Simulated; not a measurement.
Computed with DFT PBE, scalar-relativistic, plane waves, PAW. Settings: cutoff 420 eV, Γ-centred meshes spaced at most about 0.3 Å⁻¹, and about 0.25 Å⁻¹ or finer for metals (2π included), Gaussian smearing. No spin polarisation.

These are static total energies at zero pressure.

Problem. Order these relaxed structures of Zr2PdS3 by energy, lowest first, with the energy over the lowest of them.
A.

```xyz
6
Lattice="6.4338 0.0000 0.0000 -3.2169 5.5718 0.0000 0.0000 0.0000 3.4993" Properties=species:S:1:pos:R:3 pbc="T T T"
Zr    0.0000    3.7145    0.0000
Zr    3.2169    1.8573    0.0000
Pd    0.0000    0.0000    0.0000
S     3.2169    0.0000    1.7496
S    -1.6084    2.7859    1.7496
S     1.6084    2.7859    1.7496
```

B.

```xyz
6
Lattice="3.2432 0.0000 0.0000 0.0000 3.2432 0.0000 0.0000 0.0000 9.6292" Properties=species:S:1:pos:R:3 pbc="T T T"
Zr    1.6216    1.6216    3.0687
Zr    1.6216    1.6216    6.5605
Pd    1.6216    1.6216    0.0000
S     0.0000    0.0000    7.8814
S     0.0000    0.0000    1.7478
S     0.0000    0.0000    4.8146
```

Solution. B (0 meV/atom), A (182 meV/atom). Forms: B P4/mmm; A P6/mmm. Counting S atoms around Pd and Zr (those within 1.25 times the shortest such distance or 1.15 times the sum of covalent radii, 1.27 where that leaves under three; the shortest distance is added where it exceeds 1.18 times the sum of covalent radii): B has Zr 8, Pd 8 from 2.9 Å; A has Zr 6, Pd 12 from 3.7 Å. Both come from invented guesses. The lowest form computed isn't among them: it has space group P-4m2 (No. 115), 17.2 Å³/atom and lies 261 meV/atom below the best shown.

Cells relaxed within their symmetry can be saddle points. Some structure types and database cells were kept out of the candidates from the start, so a known form may be missing.
